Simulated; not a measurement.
Structure: RbAgBr2 as one 4-atom ordering (R-3m) on the rocksalt lattice, at its r2SCAN minimum. The symmetry is R-3m (No. 166, trigonal); conventional cell a = 4.441 Å, c = 21.960 Å, 31.26 Å³ an atom. Rb has 6 Br at 3.37 Å; Ag has 6 Br at 2.95 Å; Br has 3 Ag at 2.95 Å and 3 Rb at 3.37 Å.

4 runs of a plane-wave code on this cell differ in the functional (and in the settings that go with it). Levels are in eV from each run's valence top; v1 is the last filled band, c1 the first empty one.

Run A, mean stress +0.5 GPa (compression positive):
```
point     v2     v1    c1    c2
    Γ  -0.13  -0.13  4.24  6.87
    T   0.00   0.00  5.38  6.29
   H₂  -0.39  -0.28  6.86  7.95
    L  -0.33  -0.03  6.52  6.88
```

Run B, mean stress +0.8 GPa (compression positive):
```
point     v2     v1    c1    c2
    Γ  -0.11  -0.11  2.19  4.87
    T   0.00   0.00  3.23  4.29
   H₂  -0.36  -0.26  4.52  5.91
    L  -0.31  -0.04  4.25  4.88
```

Run C, mean stress +0.6 GPa (compression positive):
```
point     v2     v1    c1    c2
    Γ  -0.12  -0.12  3.55  6.16
    T   0.00   0.00  4.66  5.58
   H₂  -0.38  -0.27  6.11  7.22
    L  -0.33  -0.03  5.78  6.16
```

Run D, mean stress 0.0 GPa (compression positive):
```
point     v2     v1    c1    c2
    Γ  -0.11  -0.11  2.75  5.36
    T   0.00   0.00  3.78  4.82
   H₂  -0.36  -0.26  5.12  6.33
    L  -0.31  -0.04  4.82  5.29
```

Q: Match the runs to PBE, r2SCAN, HSE06, PBE0.

A: A is PBE0, B is PBE, C is HSE06, D is r2SCAN. In order of the gap: PBE 2.19, r2SCAN 2.75, HSE06 3.55, PBE0 4.24 eV. The stress vanishes for r2SCAN, which relaxed the cell.

(Calculated; spin-unpolarised; the phase may be known or hypothetical.)

Spin-orbit coupling is left out.

The stress of a hybrid is loosely converged in these runs.

Wall time of the runs with 4 atoms in the input: PBE band structure, 10 s; r2SCAN single point, 15 s; PBE relaxation, 25 s; r2SCAN relaxation, 61 s; HSE06 single point, 3.5 min; PBE0 single point, 3.7 min. They ran on 2 threads of Arm Neoverse N1. Launch command: `dft run input.yaml --threads 2 --pin off --max-ram 2211MiB --backend cpu --events-out ev --progress --plain --runs-dir out`. Each time covers all that its run computed. The hosts were shared with other jobs. The program was a development build.
